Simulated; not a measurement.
Level of theory: DFT PBE, scalar-relativistic, plane waves, PAW. All cells share a 420 eV cutoff and Γ-centred k meshes spaced at most about 0.3 Å⁻¹ (about 0.25 or finer for metals, 2π included). No spin polarisation in the final relaxations.

Temperature and zero-point effects are left out. All come from trial cells, and lower structures may exist.

Question: Order these relaxed structures of SiHC by energy, lowest first, with the energy over the lowest of them.
1.

```
CELL_PARAMETERS angstrom
3.02239 -1.57902 0.00000
3.02239 1.57902 0.00000
-1.24545 0.00000 5.31835
ATOMIC_POSITIONS crystal
Si 0.94093 0.94093 0.87442
Si 0.28169 0.28169 0.32035
H 0.64162 0.64162 0.56057
H 0.03007 0.03007 0.25268
C 0.29278 0.29278 0.97421
C 0.81290 0.81290 0.51777
```

2.

```
CELL_PARAMETERS angstrom
3.13815 0.00000 0.00000
-1.56908 2.71772 0.00000
0.00000 0.00000 7.31581
ATOMIC_POSITIONS crystal
Si 0.00000 0.00000 0.04712
Si 0.00000 0.00000 0.54712
H 0.66667 0.33333 0.82069
H 0.33333 0.66667 0.32069
C 0.66667 0.33333 0.97682
C 0.33333 0.66667 0.47682
```

3.

```
CELL_PARAMETERS angstrom
5.31969 0.00000 0.00000
0.00000 3.12624 0.00000
-0.10411 0.00000 8.81836
ATOMIC_POSITIONS crystal
Si 0.02865 0.50000 0.95067
Si 0.52828 0.00000 0.88236
Si 0.52234 0.00000 0.60727
Si 0.01588 0.50000 0.46397
H 0.02827 0.50000 0.29372
H 0.63431 0.50000 0.08876
H 0.23220 0.50000 0.67852
H 0.95038 0.00000 0.65167
C 0.18823 0.00000 0.93292
C 0.68078 0.50000 0.96668
C 0.33152 0.50000 0.56730
C 0.85916 0.00000 0.53761
```

4.

```
CELL_PARAMETERS angstrom
5.32968 0.00000 0.00000
0.00000 3.10221 0.00000
-0.18847 0.00000 5.46762
ATOMIC_POSITIONS crystal
Si 0.88795 0.00000 0.55399
Si 0.38734 0.50000 0.47326
H 0.76038 0.50000 0.22507
H 0.83801 0.00000 0.82327
C 0.73107 0.50000 0.42435
C 0.22858 0.00000 0.50006
```

Answer: 3 (0 meV/atom), 4 (12 meV/atom), 1 (167 meV/atom), 2 (349 meV/atom). Forms: 3 Pm; 4 Pm; 1 Cm; 2 P6_3mc. Cell 3 holds Si–Si pairs (shortest 2.43 Å) (bonds between like non-metal atoms; other contacts aren't counted). Even the lowest lies +0.04 eV/atom against the elements.

The k mesh leaves some 4 meV/atom of noise in the energy of each metallic cell. No dispersion correction is applied, so the spacing and binding between layers, chains or molecules are poorly described (Pm at 12.2 Å³/atom, Pm at 15.1 Å³/atom, P6_3mc), and this can change margins and order among such cells. With hydrogen, zero-point motion can shift such differences by 10 meV/atom or more. Cells relaxed within their symmetry can be saddle points. The Pm cell of SiHC came from shaking the P6_3mc one. Some types were kept out of the candidates beforehand, so the set may lack a known form.

Run times: 4 of the runs behind this (PBE cell relaxation; inputs of 6 to 12 atoms) took 45 s to 5.9 min of wall time each, on one thread of Intel Xeon at 2.7 GHz. Launch command: `dft run input.yaml --threads 1 --pin off --max-ram 2560MiB --backend cpu --events-out ev --progress --plain --runs-dir out`. The hosts were shared with other jobs. The program was a development build.
